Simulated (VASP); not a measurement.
# SnTe: free-energy difference between two settings

SnTe, Fm-3m (no. 225), 8 atoms in the cell. PBE, thermodynamic integration between two settings; PAW potentials Te, Sn (PBE set).

Temperature (K): 750; Time per coupling point (ps): 1; Difference taken: PBE less RPBE.

## Input

01/INCAR.step1:
```
PREC = Normal
ENCUT = 240
EDIFF = 1e-05
LREAL = .FALSE.
ALGO = Fast
NELMIN = 4
NELM = 100
ISYM = 0
ISMEAR = 0
SIGMA = 0.05
LWAVE = .FALSE.
LCHARG = .FALSE.
IBRION = 0
ISIF = 2
TEBEG = 750
POTIM = 3.0
RANDOM_SEED = 532 0 0
MDALGO = 2
SMASS = 0
VCAIMAGES = 0.211325
NCORE_IN_IMAGE1 = 2
NSW = 333
GGA = PE
```

01/INCAR.step2:
```
PREC = Normal
ENCUT = 240
EDIFF = 1e-05
LREAL = .FALSE.
ALGO = Fast
NELMIN = 4
NELM = 100
ISYM = 0
ISMEAR = 0
SIGMA = 0.05
LWAVE = .FALSE.
LCHARG = .FALSE.
IBRION = 0
ISIF = 2
TEBEG = 750
POTIM = 3.0
RANDOM_SEED = 532 0 0
MDALGO = 2
SMASS = 0
VCAIMAGES = 0.788675
NCORE_IN_IMAGE1 = 2
NSW = 333
GGA = PE
```

02/INCAR.step1:
```
PREC = Normal
ENCUT = 240
EDIFF = 1e-05
LREAL = .FALSE.
ALGO = Fast
NELMIN = 4
NELM = 100
ISYM = 0
ISMEAR = 0
SIGMA = 0.05
LWAVE = .FALSE.
LCHARG = .FALSE.
IBRION = 0
ISIF = 2
TEBEG = 750
POTIM = 3.0
RANDOM_SEED = 532 0 0
MDALGO = 2
SMASS = 0
VCAIMAGES = 0.211325
NCORE_IN_IMAGE1 = 2
NSW = 333
GGA = RP
```

02/INCAR.step2:
```
PREC = Normal
ENCUT = 240
EDIFF = 1e-05
LREAL = .FALSE.
ALGO = Fast
NELMIN = 4
NELM = 100
ISYM = 0
ISMEAR = 0
SIGMA = 0.05
LWAVE = .FALSE.
LCHARG = .FALSE.
IBRION = 0
ISIF = 2
TEBEG = 750
POTIM = 3.0
RANDOM_SEED = 532 0 0
MDALGO = 2
SMASS = 0
VCAIMAGES = 0.788675
NCORE_IN_IMAGE1 = 2
NSW = 333
GGA = RP
```

INCAR.step1:
```
PREC     = Normal         # precision mode
ENCUT    = 240            # plane-wave cutoff, eV
EDIFF    = 1E-5           # SCF threshold, eV
LREAL    = False          # projectors in reciprocal space
ALGO     = Fast           # electronic algorithm
NELMIN   = 4            
NELM     = 100            # most SCF steps
ISYM     = 0            
ISMEAR   = 0              # smearing method
SIGMA    = 0.05           # smearing width, eV
LWAVE    = False          # write WAVECAR
LCHARG   = False          # write CHGCAR
IBRION   = 0              # ionic algorithm
ISIF     = 2              # what is computed and relaxed
TEBEG    = 750          
POTIM    = 3.0            # step
RANDOM_SEED= 532 0 0      
MDALGO   = 2            
SMASS    = 0            
VCAIMAGES= 0.211325     
NCORE_IN_IMAGE1= 2            
NSW      = 333            # ionic steps
```

INCAR.step2, as INCAR.step1 but for:
```
- VCAIMAGES = 0.211325
+ VCAIMAGES = 0.788675
```

01/KPOINTS:
```
k-points
0
Gamma
  2 2 2
```

02/KPOINTS:
```
k-points
0
Gamma
  2 2 2
```

KPOINTS:
```
k-points
0
Gamma
  2 2 2
```

01/POSCAR:
```
SnTe
1.0
    6.3017000000      0.0000000000      0.0000000000
    0.0000000000      6.3017000000      0.0000000000
    0.0000000000      0.0000000000      6.3017000000
Te Sn
4 4
Direct
    0.5000000000      0.0000000000      0.0000000000
    0.5000000000      0.5000000000      0.5000000000
    0.0000000000      0.0000000000      0.5000000000
    0.0000000000      0.5000000000      0.0000000000
    0.0000000000      0.0000000000      0.0000000000
    0.0000000000      0.5000000000      0.5000000000
    0.5000000000      0.0000000000      0.5000000000
    0.5000000000      0.5000000000      0.0000000000
```

02/POSCAR:
```
SnTe
1.0
    6.3017000000      0.0000000000      0.0000000000
    0.0000000000      6.3017000000      0.0000000000
    0.0000000000      0.0000000000      6.3017000000
Te Sn
4 4
Direct
    0.5000000000      0.0000000000      0.0000000000
    0.5000000000      0.5000000000      0.5000000000
    0.0000000000      0.0000000000      0.5000000000
    0.0000000000      0.5000000000      0.0000000000
    0.0000000000      0.0000000000      0.0000000000
    0.0000000000      0.5000000000      0.5000000000
    0.5000000000      0.0000000000      0.5000000000
    0.5000000000      0.5000000000      0.0000000000
```

Commands (each step's output is kept before the next begins):
```
cat potpaw_PBE.64/Te/POTCAR potpaw_PBE.64/Sn/POTCAR > POTCAR
cp 01/INCAR.step1 01/INCAR
cp 02/INCAR.step1 02/INCAR
cp INCAR.step1 INCAR
mpirun -np 4 vasp_std > vasp.out
cp 01/INCAR.step2 01/INCAR
cp 02/INCAR.step2 02/INCAR
cp INCAR.step2 INCAR
mpirun -np 4 vasp_std > vasp.out
```

## Result

- Free-energy difference (meV/atom): -364.2
- Standard error (meV/atom): 0.3
- Energy difference of the perfect cell (meV/atom): -364.3
- Thermal part (meV/atom): 0.0

Integrand over the coupling parameter:

| Lambda | Weight | Integrand (meV/atom) | Standard error |
|---|---|---|---|
| 0.2113 | 0.5000 | -364.09 | 0.45 |
| 0.7887 | 0.5000 | -364.35 | 0.43 |

Limits: the two settings differ by a nearly constant energy here, so this case hardly tests the sampling.

VASP 6.6.1 took 1089 s on 4 cores (Intel Xeon Platinum 8259CL @ 2.50GHz (Skylake/Cascade Lake)), a shared host.
